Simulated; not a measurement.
**Tl3Cu: from a trial structure to a relaxed crystal**

The calculation used DFT PBE, scalar-relativistic, plane waves, PAW. Cutoff 420 eV, Γ-centred k mesh, Gaussian smearing, no spin polarisation in the final step.

A relaxed cell is given with its space group left out.

```
Tl Cu
1.0
     5.28425    0.00000    0.00000
     0.00000    5.28425    0.00000
     0.00000    0.00000    5.28425
Tl Cu
3 1
Direct
  0.50000 0.00000 0.00000
  0.00000 0.50000 0.00000
  0.00000 0.00000 0.50000
  0.00000 0.00000 0.00000
```

Energies over the elements count from the elements' standard structures at the same level, with no empirical corrections.

**Question.** What space group does it have?

**Answer.** Pm-3m (No. 221). Conventional cell: a = 5.284 Å. Tl has 2 Cu at 2.64 Å; Cu has 6 Tl at 2.64 Å.

**Question.** What is its formation energy per atom?

**Answer.** 0.32 eV/atom.

**Question.** Is it a metal?

**Answer.** Yes, bands cross the Fermi level on the 10×10×10 mesh.

The final run used a 10×10×10 mesh on its 4-atom cell and 0.10 eV smearing. For metals, differences of a few meV/atom aren't resolved. Spin–orbit coupling is left out. The cell came from a trial start, so Tl3Cu may not exist in this structure.

Cost: 3 runs of about 1.6 core-minutes in all, on Arm Neoverse V1 (shared hosts).